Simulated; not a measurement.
Trial structure of MgNi3Te4, not yet relaxed:

```cif
data_structure
_symmetry_space_group_name_H-M 'P-43m'
_symmetry_Int_Tables_number 215
_cell_length_a 5.7022
_cell_length_b 5.7022
_cell_length_c 5.7022
_cell_angle_alpha 90.000
_cell_angle_beta 90.000
_cell_angle_gamma 90.000
_cell_volume 185.41
loop_
_atom_site_label
_atom_site_type_symbol
_atom_site_symmetry_multiplicity
_atom_site_Wyckoff_symbol
_atom_site_fract_x
_atom_site_fract_y
_atom_site_fract_z
_atom_site_occupancy
Mg1 Mg 1 a 0.00000 0.00000 0.00000 1
Ni1 Ni 3 c 0.00000 0.50000 0.50000 1
Te1 Te 4 e 0.25000 0.25000 0.75000 1
```

Method: DFT PBE, scalar-relativistic, plane waves, PAW. Settings: cutoff 420 eV, Γ-centred mesh 4×4×4 on the computed 8-atom cell, Gaussian smearing of 0.10 eV; collinear spin from starting moments 0.0 2.0 2.0 2.0 0.0 0.0 0.0 0.0 μB.

Formation energies are uncorrected and refer to the elements' standard structures at the same level.

Problem. Estimate its pressure, forces and energy as it stands.

Solution. The pressure is 8.4 GPa (it wants to expand), the largest force is 2.55 eV/Å, and the energy is −0.01 eV/atom against the elements. The shortest distance is 2.47 Å.

Problem. How much does it gain on relaxing, and where does it end?

Solution. Relaxing gains about 0.17 eV/atom (the start's value is from the coarse mesh, so the gain is rough) in 8 ionic steps and ends at −0.18 eV/atom on the finer mesh. The symmetry stays P-43m (No. 215). The volume per atom grows by 11.5 %, from 23.2 to 25.8 Å³. The shortest distance goes from 2.47 Å (Mg–Te and Ni–Te) to 2.49 Å (Ni–Te). Conventional cell: a = 5.913 Å. Around Mg lie 4 Te at 2.79 Å; Ni has 4 Te at 2.49 Å; around Te lie 3 Ni at 2.49 Å and 1 Mg at 2.79 Å.

The last run used a 6×6×6 mesh for its 8-atom cell and Gaussian smearing of 0.10 eV. These runs have no spin–orbit coupling, which can matter for Te. The reference form of Te is held partly by dispersion forces, which this level lacks. Trial moments died out on the coarse mesh, so the last step has no spin; another magnetic start might hold. The relaxation can't lower the symmetry of the start. Symmetry constrained the relaxation, so the result can be a saddle point. Another cell of MgNi3Te4 relaxed alike, in P-3m1, lies 83 meV/atom lower, so this cell isn't the stable form at this level.

Wall time of the runs with 8 atoms in the input, where recorded: PBE single point, 36 s; PBE cell relaxation (3 runs), 1.9 to 5.1 min each. They ran on one thread of Intel Xeon Platinum 8259CL (Skylake/Cascade Lake). Launch command: `dft run input.yaml --threads 1 --pin off --max-ram 2560MiB --backend cpu --events-out ev --progress --plain --runs-dir out`. The times give a sense of scale, and aren't a controlled comparison. The hosts were shared with other jobs. The program was a development build.
